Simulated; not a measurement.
The guess for In3Sb2As was made by a generator: random cell by space group and Wyckoff sites (P1, No. 1). The dimensions are guesses.

```cif
data_structure
_symmetry_space_group_name_H-M 'P1'
_symmetry_Int_Tables_number 1
_cell_length_a 5.0926
_cell_length_b 5.5369
_cell_length_c 7.2079
_cell_angle_alpha 112.553
_cell_angle_beta 96.083
_cell_angle_gamma 103.990
_cell_volume 177.60
loop_
_atom_site_label
_atom_site_type_symbol
_atom_site_symmetry_multiplicity
_atom_site_Wyckoff_symbol
_atom_site_fract_x
_atom_site_fract_y
_atom_site_fract_z
_atom_site_occupancy
In1 In 1 a 0.54158 0.75024 0.09738 1
In2 In 1 a 0.13763 0.58214 0.00662 1
In3 In 1 a 0.84324 0.69915 0.60265 1
Sb1 Sb 1 a 0.44638 0.62475 0.73399 1
Sb2 Sb 1 a 0.22713 0.95295 0.37949 1
As1 As 1 a 0.65015 0.34621 0.22595 1
```

Theory: DFT PBE, scalar-relativistic, plane waves, PAW. Cutoff 420 eV, Gaussian smearing, Γ-centred meshes. Cell and atoms relax first on a coarse mesh, the cell is then made exact in the group found at 0.06 to 0.08 Å, and last on a converged mesh; the steps can't lower the symmetry of their start. No spin polarisation.

A guess keeps its type if space group and coordination stay and the shape of the cell changes little (axis ratios within about 15 %, angles within 6°); the volume may change.

Task: Will the relaxed cell still be of the starting type?

Result: It doesn't keep its type. The symmetry stays P1 (No. 1). The volume per atom grows by 4.7 %, from 29.6 to 31.0 Å³. The shortest distance goes from 1.96 Å (In–In) to 2.80 Å (In–As). Counting neighbours within 15 % of an atom's shortest distance, the start has As 3, In 1/2, Sb 2 and the end As 5, In 4/5, Sb 5. In detail, at the end around In on its first site lie 1 As at 2.84 Å, 3 Sb at 2.95–3.03 Å and 1 In at 3.28 Å; Sb on its first site is surrounded by 4 In at 2.96–3.03 Å and 1 Sb at 2.98 Å; As has 4 In at 2.80–2.89 Å and 1 Sb at 2.84 Å; 3 more sites not described.

```cif
data_structure
_symmetry_space_group_name_H-M 'P 1'
_symmetry_Int_Tables_number 1
_cell_length_a 4.5586
_cell_length_b 6.4984
_cell_length_c 7.3046
_cell_angle_alpha 66.837
_cell_angle_beta 86.102
_cell_angle_gamma 69.623
_cell_volume 185.90
loop_
_atom_site_label
_atom_site_type_symbol
_atom_site_fract_x
_atom_site_fract_y
_atom_site_fract_z
_atom_site_occupancy
In1 In 0.33245 0.84354 0.85268 1
In2 In 0.94597 0.23929 0.03692 1
In3 In 0.08202 0.76376 0.40081 1
Sb1 Sb 0.69878 0.56197 0.25848 1
Sb2 Sb 0.72579 0.11869 0.60990 1
As1 As 0.36889 0.42820 0.79513 1
```

The last run used an 8×6×6 mesh (in the run's order of axes) for its 6-atom cell and Gaussian smearing of 0.10 eV. Spin–orbit coupling, which can matter for Sb, is left out. Another cell of the same search, in P1, lies 55 meV/atom lower, so this cell isn't the stable form at this level.

In counts of neighbours, a slash parts the counts of unlike sites.

Timing: 4 of the runs behind this (inputs of 6 atoms; 1 unconverged or failed) lasted 2.1 to 12 min of wall time each, on 1 to 4 threads of Arm Neoverse V1. Launch command of the longest: `dft run input.yaml --threads 1 --pin off --max-ram 2560MiB --backend cpu --events-out ev --progress --plain --runs-dir out`. The hosts were shared, so the times are rough. The program was a development build.
